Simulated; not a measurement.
# AlP: the cost of one run

Computed with an electronic-structure code (DFT PBE+D3(BJ), scalar-relativistic, plane waves, PAW, unless a step's input says otherwise).

24 further runs of the same task are left out: 24 set aside as unsound or not needed.

## Step 1: The system as given

Symmetry: P3m1, No. 156, trigonal system. The conventional cell has a = 3.927 Å, b = 3.927 Å, c = 17.504 Å, α = 90.00°, β = 90.00°, γ = 120.00°. Al (site symmetry 3m) is surrounded by 3 P at 2.27 Å. P (site symmetry 3m) has 3 Al at 2.27 Å as nearest neighbours.

Coordinates:

```cif
data_structure
_symmetry_space_group_name_H-M 'P 1'
_symmetry_Int_Tables_number 1
_cell_length_a 3.9269
_cell_length_b 3.9269
_cell_length_c 17.5035
_cell_angle_alpha 90.000
_cell_angle_beta 90.000
_cell_angle_gamma 120.000
_cell_volume 233.75
loop_
_atom_site_label
_atom_site_type_symbol
_atom_site_fract_x
_atom_site_fract_y
_atom_site_fract_z
_atom_site_occupancy
Al1 Al 0.33333 0.66667 0.25709 1
P1 P 0.66667 0.33333 0.25719 1
Al2 Al 0.66667 0.33333 0.45715 1
P2 P 0.00000 0.00000 0.45725 1
```

This is the geometry of the first run shown, built on a cell relaxed beforehand with the same method.

## Step 2: The scan

Atoms count from 1 in the order of the input.

The upper layer of a bilayer is slid along a line and lifted, both layers rigid.

First coordinate, slide of the upper layer along the long diagonal of the hexagonal surface cell, from Al3 above Al1: 9 values from 0.00 to 6.05 Å, periodic. Second coordinate, distance between the facing planes of atoms: 6 values from 3.50 to 5.30 Å.

Nothing else is relaxed. Energies count from the two layers apart. Points are written as (first, second).

## Step 3: Point (2.27 Å, 3.50 Å)

The cell repeats along c, and a dipole correction in the vacuum removes the field between the copies.

input.yaml reads:

```yaml
crystal:
  lattice:
    - [3.9268568308, 0.0, 0.0]
    - [-1.9634284154, 3.4007577725, 0.0]
    - [0.0, 0.0, 17.5035491357]
  atoms:
    - { symbol: Al, position: [0.3333333333, 0.6666666667, 0.2570907172] }
    - { symbol: P, position: [0.6666666667, 0.3333333333, 0.2571921005] }
    - { symbol: Al, position: [0.6666666667, 0.3333333333, 0.4571515471] }
    - { symbol: P, position: [1.0, 0.0, 0.4572529305] }
basis:
  ecutwfc: 420
kpoints:
  mp_grid: { grid: [9, 9, 1] }
hamiltonian:
  xc: pbe
  dispersion: d3bj
scf:
  occupations: { method: gaussian, width: 0.05 }
output:
  forces: true
  eigenvalues: true
  write_density: true
  write_potential: true
  elf: true
  volumetric_format: npy
efield:
  axis: 3
  dipole_correction: true
  ramp_width: 0.04
```

Started as:

```
$ dft run input.yaml --threads 1 --pin off --max-ram 3072MiB --backend cpu --events-out ev --progress --plain --runs-dir out
```

**Question.** How long does this run take on 1 thread of Arm Neoverse V2, shared host, and how much memory does it need?

About 4 s, with a peak of 0.35 GiB.
